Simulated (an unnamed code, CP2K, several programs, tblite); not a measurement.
Energy against volume for an ordered 4-atom cell of BiB₂P on the zincblende lattice (P-4m2), at fixed shape and fractional coordinates, computed by several methods (PBE and r2SCAN, where shown, with plane waves in the unnamed code); the cell shown is that of r2SCAN. With free coordinates or axes held, a curve is too stiff, and on another method's shape its minimum isn't the method's own volume. It is tetragonal, P-4m2 (No. 115); a = 3.501 Å, c = 5.085 Å in the conventional setting, 15.58 Å³ an atom. P is surrounded by 4 B at 2.04 Å; B is surrounded by 2 P at 2.04 Å and 2 Bi at 2.31 Å; Bi is surrounded by 4 B at 2.31 Å and 4 Bi at 3.50 Å. These are computed values for a spin-unpolarised cell that may be hypothetical; none is a measurement. Energies count from each curve's lowest point; fits are third-order Birch-Murnaghan.

```
P B Bi
1.0
     3.50085    0.00000    0.00000
     0.00000    3.50085    0.00000
     0.00000    0.00000    5.08496
P B Bi
1 2 1
Direct
  0.00000 0.00000 0.00000
  0.00000 0.50000 0.79535
  0.50000 0.00000 0.20465
  0.50000 0.50000 0.50000
```

light PBE (260 eV and a coarse mesh), on the shape of the cell shown:
```tsv
V (Å³/atom)	E (meV/atom)
14.334	62.53
14.957	19.45
15.580	0.00
16.203	2.86
16.827	28.57
17.450	56.34
```
The points scatter about the fit by more than 0.3 meV an atom, since at so low a cutoff the number of plane waves jumps with the volume, so no fit is quoted.

Problem. r2SCAN, on the shape of its own relaxed cell, gives
```
V (Å³/atom)  E (meV/atom)
     14.645         23.21
     15.113          5.50
     15.580          0.00
     16.048          4.95
     16.515         18.82
```
What equilibrium volume and bulk modulus follow?

Solution. V₀ = 15.58 Å³ an atom and B₀ = 119 GPa.

Problem. PBE/SZV (CP2K), on the shape of the cell shown, gives
```tsv
V (Å³/atom)	E (meV/atom)
13.711	254.00
14.645	107.58
15.580	28.63
16.515	0.00
17.450	8.99
```
What equilibrium volume and bulk modulus follow?

Solution. V₀ = 16.72 Å³ an atom and B₀ = 108 GPa.

Problem. PBE/DZVP (CP2K), on the shape of the cell shown, gives
```csv
V (Å³/atom),E (meV/atom)
13.711,129.12
14.645,35.89
15.580,0.00
16.515,6.30
17.450,43.60
```
What equilibrium volume and bulk modulus follow?

Solution. V₀ = 15.88 Å³ an atom and B₀ = 110 GPa.

Problem. GFN1-xTB (tblite), on the shape of the cell shown, as a cluster of 72 atoms at the zone centre, gives
```tsv
V (Å³/atom)	E (meV/atom)
13.711	85.02
14.645	12.83
15.580	0.00
16.515	22.37
17.450	66.37
```
What equilibrium volume and bulk modulus follow?

Solution. V₀ = 15.38 Å³ an atom and B₀ = 111 GPa.

Wall times, where recorded: PBE single point in the unnamed code (6 runs, 4 atoms), 0.64 to 0.95 s each on 2 threads; r2SCAN single point in the unnamed code (5 runs, 4 atoms), 4 to 4.8 s each on 2 threads. They ran on Intel Xeon Platinum 8375C (Ice Lake). The hosts were shared with other jobs. The unnamed code was a development build.
